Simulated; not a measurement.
CsMnI3: a first pass over candidate cells

The calculation used DFT PBE, scalar-relativistic, plane waves, PAW. The screen uses 420 eV, coarse Γ-centred meshes (up to 0.6 Å⁻¹ on the start cell), Gaussian smearing of 0.15 eV, tolerances of 0.08 eV/Å and 0.8 GPa and 16 steps at most, with the symmetry of each start kept. Magnetic atoms start with parallel moments. Energies are free energies per atom, good to about 0.1 eV/atom between metallic cells, end volumes are rough, and groups of ends are read at 0.1 Å.

The candidates are structure types from databases with the species swapped, elements ordered on the sites of database types, cells proposed by chemical analogy and random cells on Wyckoff sites, with guessed sizes. Not shown: 1 further candidate, unfinished, in doubt or set aside.

```tsv
#	made from	sites	V start (Å³/atom)
1	CaTiO3 cell (Cmmm)	Cs 2b; Mn 2d; I 2a, 4f	33.1
2	random sites (Pm-3m)	Cs 1a; Mn 1b; I 3d	43.4
3	PrBPt3 cell (P4mm)	Cs 1a; Mn 1b; I 2c, 1b	38.0
4	random sites (Fm-3m)	Cs 4b, 4a; Mn 8c; I 24e	45.6
5	Ba3SiO cell (Pm-3m)	Cs 1b; Mn 1a; I 3c	47.5
6	random sites (P-62m)	Cs 1b; Mn 1a; I 3f	40.6
7	proposed by analogy (P6_3/mmc)	Cs 2d; Mn 2a; I 6h	38.4
8	random sites (I-4m2)	Cs 2a; Mn 2d; I 4e, 2b	39.2
9	ordering on the La2O3 type (P3m1)	Cs 1a; Mn 1c; I 1a, 1c, 1b	40.3
10	CsSnI3 cell (P4/mbm)	Cs 2d; Mn 2b; I 2a, 4h	43.8
11	CsAuCl3 cell (Pm-3m)	Cs 1b; Mn 1a; I 3d	35.9
12	random sites (P6/mmm)	Cs 1a; Mn 1b; I 3g	41.7
13	random sites (R-3m)	Cs 3a; Mn 3b; I 9e	44.1
14	random sites (P4/mmm)	Cs 1a; Mn 1b; I 2g, 1c	38.6
15	InFeO3 cell (P6_3/mmc)	Cs 2a; Mn 2d; I 2b, 4f	38.9
16	random sites (Cmmm)	Cs 2a; Mn 2b; I 4f, 2c	45.2
17	NaNbO3 cell (P4/mbm)	Cs 2c; Mn 2a; I 2b, 4g	38.6
18	CsInBr3 cell (P4mm)	Cs 1b; Mn 1a; I 2c, 1a	41.1
19	random sites (P4mm)	Cs 1a; Mn 1b; I 1a, 2c	41.6
20	proposed by analogy (Pm-3m)	Cs 1b; Mn 1a; I 3d	38.4
21	proposed by analogy (P4/mbm)	Cs 2c; Mn 2a; I 4g, 2b	38.4
22	random sites (P4/mmm)	Cs 1b; Mn 1c; I 2f, 1a	48.6
23	LaVO3 cell (Pm-3m)	Cs 1a; Mn 1b; I 3c	33.5
```

Question: Which candidates end lowest after the short relaxation, and how do the others rank?

Answer: The lowest end has space group P6_3/mmc (No. 194) and 40.8 Å³/atom; only candidate 7 reaches it. The lowest start before relaxing, candidate 7, is that one. 3 other ends lie within 0.1 eV/atom of it, so the top isn't resolved yet.

| # | E start (eV/atom) | E end (eV/atom) | end group | V end (Å³/atom) | finished | same end as |
| --- | --- | --- | --- | --- | --- | --- |
| 7 | 0.02 | 0.00 | P6_3/mmc | 40.8 | yes | - |
| 3 | 0.21 | 0.05 | P4mm | 42.9 | yes | - |
| 17 | 0.06 | 0.06 | P4/mbm | 39.8 | yes | - |
| 21 | 0.06 | 0.06 | P4/mbm | 39.7 | yes | 17 |
| 10 | 0.07 | 0.06 | P4/mbm | 42.1 | yes | 17 |
| 11 | 0.12 | 0.07 | Pm-3m | 40.7 | yes | - |
| 18 | 0.07 | 0.07 | Pm-3m | 41.1 | yes | 11 |
| 13 | 0.29 | 0.07 | R-3m | 40.8 | yes | 11 |
| 1 | 0.17 | 0.07 | Pm-3m | 41.5 | yes | 11 |
| 23 | 0.17 | 0.07 | Pm-3m | 41.6 | yes | 11 |
| 20 | 0.08 | 0.07 | Pm-3m | 39.9 | yes | 11 |
| 15 | 0.42 | 0.10 | P6_3/mmc | 48.7 | yes | - |
| 9 | 0.60 | 0.23 | P3m1 | 44.7 | yes | - |
| 6 | 1.47 | 0.24 | P-62m | 74.4 | yes | - |
| 8 | 3.18 | 0.31 | I-4m2 | 46.8 | stopped early | - |
| 14 | 2.45 | 0.32 | P4/mmm | 76.9 | yes | - |
| 19 | 1.05 | 0.45 | P4mm | 59.8 | yes | - |
| 16 | 2.17 | 0.68 | Cmmm | 54.2 | yes | - |
| 22 | 1.12 | 0.86 | P4/mmm | 62.7 | yes | - |
| 12 | 1.74 | 1.01 | P6/mmm | 56.7 | yes | - |
| 5 | 1.45 | 1.20 | Pm-3m | 72.0 | yes | - |
| 4 | 1.59 | 1.21 | Pm-3m | 65.4 | yes | 5 |
| 2 | 1.62 | 1.22 | Pm-3m | 63.0 | yes | 5 |

Energies count from the lowest end; groups are read at 0.1 Å. Cells stopped early, at the step cap or the time limit, are upper bounds. Ends are matched loosely, so a merged end can be a slightly distorted copy, and ends listed apart can be strained forms of one structure.

Spin–orbit coupling, which can matter for I, is left out. No Hubbard U is applied to the 3d shell of Mn. Other magnetic orders may lie lower. The runs shown took about 43 CPU minutes on Arm Neoverse V2, a shared host. Some structure types and database cells were kept out of the candidates from the start, so a known form may be missing.
